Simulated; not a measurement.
```
Al Li O
1.0
     1.35100    0.78000    4.56767
    -1.35100    0.78000    4.56767
     0.00000   -1.56000    4.56767
Al Li O
1 1 2
Direct
  0.00000 0.00000 0.00000
  0.50000 0.50000 0.50000
  0.25000 0.25000 0.25000
  0.75000 0.75000 0.75000
```

```yaml
orbitals: r²SCAN
datasets: all-electron datasets in plane waves (scalar-relativistic, Gaussian nuclei)
k_mesh: 4×4×4
empty_bands: 186
response_cutoff: 200 eV
wave_cutoff: 4620 eV
frequencies: contour deformation
q_→_0_term: analytic weight of Carrier, Rohra and Görling
band_sums: cut at the band count
```

Program: an electronic-structure code. The Kohn-Sham gap (direct at Γ) is 7.66 eV.

Question: What G0W0 gap follows between the same band edges?

Answer: 10.09 eV, a change of +2.43 eV. The valence edge moves by -1.33 eV (Z = 0.82) and the conduction edge by +1.10 eV (Z = 0.85).

The cell is a model at fixed atoms and needn't be the relaxed known crystal. The mesh is coarse, so these are values at the stated settings, not converged ones. Band sums or response are cut, so the gap isn't at its basis limit. The gap is read on the mesh, and the crystal's band edges can lie off it. With r²SCAN or HSE06 the Kohn-Sham levels are generalised ones.
